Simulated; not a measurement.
Single point with r2SCAN, no spin polarisation. Cutoff 500 eV, PAW datasets, 4×4×4 Γ-centred k mesh, fermi-dirac filling (width 0.017 eV).

Computed maps in the lattice plane spanned by a (left to right, 7.91 Å, 24 points from zero) and b (bottom to top, 7.91 Å, 24 points from zero), 60° apart, at height 0.250 along c. The fields are smooth PAW ones with compensation charges, not the true ones near nuclei.

Valence density. Digits on a logarithmic scale: 0 up to 0.03 e/Å³, each further digit a factor of 1.6, 9 from 1.3 e/Å³ up:
```
333344543210000123454433
444333322111121111223333
555543211112344321111234
677764310013566653100134
688886521024678876420125
688788642114688888641124
688558863113688668863113
578757875212578606875212
357888875311368866886311
135788875310146888886410
013466664310024678876420
001234443210001356665310
000012222100000123443210
111000000000111111121111
333210000001233321100112
555432000002345553210123
677764200002467776421124
688886420002468888653235
688788642002468878864334
688558863101368855886434
578757874200247875787533
457888875310135788887543
345788875310013578887543
334566665310001356666543
```

ELF. Ten even steps from '0' (0.00) to '9' (0.90):
```
000136787300000037876310
222100233000111000332001
577530000001577510000003
899986200005899985000026
998899730017999999710037
994049983007998789970038
994004997005997007995007
899101998301898000898103
699944999600599700799500
279999999720179987899710
026899998620017999999710
001478887410001589998510
000013553100000015775100
221000010000122000010000
676410000001467630000003
899873000003789987300037
999998510015899999830038
999999850005899999972027
994149983003899414996006
894004997101799400498303
598001998400489910089511
279844999610169994489720
027999999720027999999720
002589998620002689998520
```

**Question.** The cell is CsCdBr3. Which atoms lie within 0.2 Å of this plane, and where (fractions of a and b)?

**Answer.** Br at (0.15, 0.15), Br at (0.69, 0.15), Br at (0.15, 0.69), Cs at (0.67, 0.67). The whole cell:
```yaml
crystal:
  lattice:
    - [3.95417, 6.84882, 0.00000]
    - [-3.95417, 6.84882, 0.00000]
    - [0.00000, 0.00000, 6.76745]
  atoms:
    - { symbol: Cd, position: [0.00000, 0.00000, 0.00000] }
    - { symbol: Cd, position: [0.00000, 0.00000, 0.50000] }
    - { symbol: Br, position: [0.15300, 0.15300, 0.25000] }
    - { symbol: Br, position: [0.84700, 0.30600, 0.75000] }
    - { symbol: Br, position: [0.69400, 0.15300, 0.25000] }
    - { symbol: Br, position: [0.84700, 0.84700, 0.75000] }
    - { symbol: Br, position: [0.15300, 0.69400, 0.25000] }
    - { symbol: Br, position: [0.30600, 0.84700, 0.75000] }
    - { symbol: Cs, position: [0.33330, 0.33340, 0.75000] }
    - { symbol: Cs, position: [0.66660, 0.66670, 0.25000] }
```

Origin: a known structure type with other elements, at an estimated volume, so it need not be a known compound.

Cost: the run behind this (10 atoms in its input) took 2.9 min on one thread (processor not recorded). The program was a development build.
